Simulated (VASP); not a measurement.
Input of a VASP 6.6.1 run:

File INCAR:

```
SYSTEM = GePd
PREC = Accurate
ENCUT = 520
EDIFF = 1E-6
ISMEAR = -1
SIGMA = 0.05
LREAL = .FALSE.
LASPH = .TRUE.
NELM = 80
ALGO = Normal
ISIF = 2
LWAVE = .FALSE.
LCHARG = .FALSE.
LMAXMIX = 4
LDAU = .TRUE.
LDAUTYPE = 2
LDAUL = -1 2
LDAUU = 0 2
LDAUJ = 0 0
LDAUPRINT = 1
GGA = PE
```

Contents of KPOINTS:

```
Automatic mesh
0
G
  8 8 8
  0 0 0
```

POSCAR

```
GePd
1.0
    3.1716700000      0.0000000000      0.0000000000
    0.0000000000      3.1716700000      0.0000000000
    0.0000000000      0.0000000000      3.1716700000
Ge Pd
1 1
Direct
    0.0000000000      0.0000000000      0.0000000000
    0.5000000000      0.5000000000      0.5000000000
```

Potentials or basis: VASP PAW PBE potentials, release 64 (Ge_d, Pd).

The run is started by

```sh
$ cat potpaw_PBE.64/Ge_d/POTCAR potpaw_PBE.64/Pd/POTCAR > POTCAR
$ mpirun -np 1 vasp_std > vasp.out
```

**Question.** Estimate the band gap on the k mesh.

**Answer.** None (metal or under the smearing width).

**Question.** What does it give for the pressure?

**Answer.** -1.6 GPa.

Eigenvalues of the final occupation matrices:
| site | spin | trace | eigenvalues |
| --- | --- | --- | --- |
| site 2 d | 1 | 4.42 | 0.86 0.86 0.86 0.91 0.91 |
| site 2 d | 2 | 4.42 | 0.86 0.86 0.86 0.91 0.91 |

Caveat: U without spin polarisation on a metal has little footing; the U is typed as a test and isn't derived for this compound.

The PBE+U single point behind this (2 atoms in its input) needed 6.7 s of wall time on one MPI rank of Intel Xeon Platinum 8488C (Sapphire Rapids). The host was shared with other jobs.
